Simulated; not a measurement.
# Mn3ZnC (Pm-3m): energies of magnetic orders

The task here is to estimate one member of a computed series from the others.

Computed with an electronic-structure code (DFT PBE, scalar-relativistic, plane waves, PAW, unless a step's input says otherwise).

### Starting point

Symmetry: Pm-3m, No. 221, cubic system. The conventional cell has a = 3.866 Å, b = 3.866 Å, c = 3.866 Å, α = 90.00°, β = 90.00°, γ = 90.00°. Mn (site symmetry 4/mmm) has 2 C at 1.93 Å as nearest neighbours. Around Zn (site symmetry m-3m) lie 12 Mn at 2.73 Å. C (site symmetry m-3m) is surrounded by 6 Mn at 1.93 Å.

Structure file:

```
Mn Zn C
1.0
     3.86614    0.00000    0.00000
     0.00000    3.86614    0.00000
     0.00000    0.00000    3.86614
Mn Zn C
3 1 1
Direct
  0.00000 0.50000 0.50000
  0.50000 0.50000 0.00000
  0.50000 0.00000 0.50000
  0.00000 0.00000 0.00000
  0.50000 0.50000 0.50000
```

This cell comes from an earlier session at PBE: 11.557 Å³/atom at 0.00 GPa, on a 10×10×10 mesh.

The first run:

The input, input.yaml:

```yaml
crystal:
  lattice:
    - [3.8661404631, 0.0, 0.0]
    - [0.0, 3.8661404631, 0.0]
    - [0.0, 0.0, 3.8661404631]
  atoms:
    - { symbol: Mn, position: [0.0, 0.5, 0.5], spin: 3.5 }
    - { symbol: Mn, position: [0.5, 0.5, 0.0], spin: 3.5 }
    - { symbol: Mn, position: [0.5, 0.0, 0.5], spin: -3.5 }
    - { symbol: Zn, position: [0.0, 0.0, 0.0] }
    - { symbol: C, position: [0.5, 0.5, 0.5] }
basis:
  ecutwfc: 420
  ecutrho_ratio: 4
kpoints:
  mp_grid: { grid: [10, 10, 10] }
hamiltonian:
  xc: pbe
scf:
  occupations: { method: gaussian, width: 0.05 }
  lower_state_search: "off"
output:
  forces: true
  stress: true
  eigenvalues: true
  populations: true
magnetization:
  spin_polarized: true
```

Started as:

```
> dft run input.yaml --threads 2 --pin off --max-ram 5120MiB --backend cpu --events-out ev --progress --plain --runs-dir out
```

Steps of the session up to this table: Ferrimagnetic, in the cell as typed; Ferromagnetic, larger cell; Antiferromagnetic, propagation vector (1/2, 1/2, 1/2); Antiferromagnetic, propagation vector (0, 0, 1/2); Antiferromagnetic, propagation vector (0, 1/2, 1/2); No spin polarisation.

One of the session's tables, all rows but one given; the rest of the session is left out.

```
                                                order  above the lowest (meV/atom)  largest moment (μB)  pressure (GPa)
                                        ferromagnetic                            ?                    ?               ?
                  ferrimagnetic, in the cell as typed                         41.4                 2.14            -3.2
antiferromagnetic, propagation vector (1/2, 1/2, 1/2)                         33.0                 1.66            -4.5
antiferromagnetic, propagation vector (0, 0, 1/2) (1)                         26.6                 2.07            -1.6
antiferromagnetic, propagation vector (0, 0, 1/2) (2)                         31.4                 1.85            -3.0
  antiferromagnetic, propagation vector (0, 1/2, 1/2)                         25.8                 2.21            -1.5
                                 no spin polarisation                        174.6                 0.00           -14.4
```

Estimate the missing values for ferromagnetic.

As computed: above the lowest (meV/atom): 0.0; largest moment (μB): 2.10; pressure (GPa): 0.0. In the column «above the lowest (meV/atom)» it is the lowest.

The first row is the run of the earlier session that started with parallel moments (-3053.3253 eV/atom). A larger cell is measured against the parallel state in that same cell where that was run, so that mesh errors cancel.

The work goes on in this order: ferrimagnetic, in the cell as typed, as the task asked, though it isn't the lowest.

Caveats from the session: Only these orders were tried, at zero temperature; the one found in experiment may not be among them.

Wall time of the runs, where recorded: PBE single point (10 runs, 5 to 10 atoms), 3.7 to 94 s each; PBE cell relaxation (5 atoms), 1.9 min. They ran on 2 threads of Arm Neoverse V1. This isn't a like-for-like benchmark. The hosts were shared, so the times are rough. The program was a development build.
